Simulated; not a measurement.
The elements of this relaxed trial crystal are hidden behind letters.

```
lattice vectors (Å)
  -3.2634    3.2634    6.5252
   3.2634   -3.2634    6.5252
   3.2634    3.2634   -6.5252
fractional positions
X 0.0000 0.0000 0.0000
Z 0.7500 0.2500 0.5000
Z 0.5000 0.5000 0.0000
Z 0.2500 0.7500 0.5000
Q 0.3596 0.3596 0.4780
Q 0.1184 0.6404 0.0000
Q 0.8816 0.8816 0.5220
Q 0.6404 0.1184 0.0000
```

These are results of DFT PBE, scalar-relativistic, plane waves, PAW, not measurements. The final run on the 8-atom cell used 420 eV, a Γ-centred 8×8×8 mesh, 0.10 eV smearing and no spin polarisation.

* Space group: I-42m (No. 121)
* Conventional cell: a = 6.527 Å, c = 13.050 Å
* Volume per atom: 34.75 Å³
* Density: 5.13 g/cm³
* Formation energy: −0.14 eV/atom
* Gap on the 8×8×8 mesh of the 8-atom cell: 0 eV (the bands meet within 0.015 eV)

Energies are uncorrected and count from the elements' standard states at the same level.

Task: X is a p-block element of period 3, Z is a p-block element of period 5 and Q is a p-block element of period 5. Which elements are they?

Result: X = Al, Z = In, Q = Sb, so the formula is AlIn3Sb4. Density times volume gives a mean mass of 5.13 × 34.75/1.6605 = 107.4 u per atom, and this set has 107.3 u. Al is surrounded by 4 Sb at 2.71 Å; around In on a site of symmetry -4 lie 4 Sb at 2.86 Å; around Sb lie 1 Al at 2.71 Å and 3 In at 2.86–2.88 Å; 1 more site not described. Other sets within the hints have nearly the same mass, so mass alone doesn't settle it; this one was computed.

Spin–orbit coupling, which can matter for Sb, is left out. The zero gap may come from the functional, which often closes small gaps. A later test with randomly moved atoms came back to the same energy, though modes that don't fit the test's cell weren't probed.

Wall times with 8 atoms in the input, where recorded: PBE single point, 5.8 s; PBE cell relaxation, 73 s. They ran on 4 threads of Arm Neoverse V1. Launch command: `dft run input.yaml --threads 4 --pin off --max-ram 8192MiB --backend cpu --events-out ev --progress --plain --runs-dir out`. This isn't a like-for-like benchmark. The hosts were shared with other jobs. The program was a development build.
